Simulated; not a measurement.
Two free-standing sheets computed with an electronic-structure code: LiF (honeycomb monolayer, relaxed with r2SCAN, a = 3.086 Å); ZnF₂ (2H monolayer, relaxed with r2SCAN, a = 2.944 Å). These are one-electron levels of isolated sheets against the vacuum level; interface dipoles and quasiparticle corrections are left out. Simulated, non-magnetic, generated structures, which need not be known phases.

| level | LiF valence top (eV) | LiF conduction bottom (eV) | ZnF₂ valence top (eV) | ZnF₂ conduction bottom (eV) |
| --- | --- | --- | --- | --- |
| r2SCAN | -8.36 | -0.65 | -10.42 | -5.86 |
| HSE06 | -9.46 | -0.81 | -11.61 | -5.50 |
| PBE0 | -9.87 | -0.54 | -12.03 | -5.16 |

Work out the band offsets of the pair with HSE06.
Valence offset: -9.46 − (-11.61) = 2.15 eV, with LiF on top. Conduction offset: |-0.81 − (-5.50)| = 4.69 eV, with ZnF₂ lower.

Which type of alignment is that, and where do carriers collect?
Type II: holes collect in LiF and electrons in ZnF₂, across an interlayer gap of -5.50 − (-9.46) = 3.96 eV. All levels in the table give this type.

What is the lattice mismatch?
(2.944 − 3.086)/3.086 = -4.6 %, so a stack forms a moiré pattern or strains both layers.

Do the edges of ZnF₂ straddle the water redox levels at pH 0, −4.44 and −5.67 eV?
The conduction bottom, -5.50 eV, lies 1.06 eV below H⁺/H₂, and the valence top, -11.61 eV, 5.94 eV below O₂/H₂O: no.

The meshes of the hybrids are coarse, so their gaps aren't converged to the digits shown.

For some runs the program warns that the potential is rough where the density is thin, which bears on empty states near the vacuum.

Timing: 12 timed runs behind this (inputs of 2 to 3 atoms) took 2.5 s to 3.2 min of wall time each (median 18 s), on 2 to 4 threads of AMD EPYC 7R13 (Zen 3) or Arm Neoverse N1, plus one NVIDIA H100 GPU for 4 of the runs. Of these: PBE band structure (2 runs), 2.5 to 6.5 s each on 2 to 4 threads; PBE0 single point (2 runs), 21 s to 3.1 min each on 2 to 4 threads, plus one NVIDIA H100 GPU for one of the runs. This isn't a like-for-like benchmark. The hosts were shared with other jobs. The program was a development build.
